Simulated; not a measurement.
## Formation energy of YTe (rocksalt structure)

Computed with an electronic-structure code (plane waves, PAW, 420 eV cutoff): PBE, scalar-relativistic, no spin polarisation, 10×10×10 k-mesh, Gaussian smearing of 0.05 eV. The datasets are the program's generated set soft_2.

The start was a prototype's sites filled with these elements; the Crystallography Open Database holds the compound in this structure.

Symmetry: Fm-3m, No. 225, cubic system. The conventional cell has a = 6.168 Å, b = 6.168 Å, c = 6.168 Å, α = 90.00°, β = 90.00°, γ = 90.00°. Y (site symmetry m-3m) is surrounded by 6 Te at 3.08 Å. Te (site symmetry m-3m) has 6 Y at 3.08 Å as nearest neighbours. (Neighbours are counted to 15 % beyond the shortest distance.)

The elements were computed in their standard states with the same datasets, cutoff and functional. Total energies depend on the potentials used, so only differences within one code and one set of settings carry meaning.

Energy of the relaxed cell (2 atoms, smearing extrapolated to zero): -10831.268 eV. Elements, in eV/atom: Y -3848.670, Te -6979.958.

Q: What is the formation energy?

A: [-10831.268 − (1 × -3848.670 + 1 × -6979.958)] / 2 = -1.32 eV/atom, or -127 kJ per mole of atoms.

The value is for 0 K, without zero-point energy. A negative value shows stability against the elements alone, not against other compounds or structures.

With 27 valence electrons in the calculation's cell and no magnetic order, the bands, two electrons each, can't all be full or empty: band theory demands a metal. (Only strong correlation, outside this picture, could make a Mott insulator of it.) A formal count (Y³⁺, Te²⁻) leaves 1 electron a formula unit beyond the anions' closed shells. It goes into the bands above the anion p states, which fits the metal found.

Scalar-relativistic only: spin–orbit splittings of the heavy atoms' levels are missing. Spin polarisation wasn't tried.

The PBE single point behind this (2 atoms in its input) took 7.7 s on 2 threads of Arm Neoverse V2, with a peak memory of 0.37 GiB. Launch command: `dft run input.yaml --threads 2 --pin off --max-ram 2662MiB --backend cpu --events-out ev --progress --plain --runs-dir out`. The host was shared, and the program was a development build.
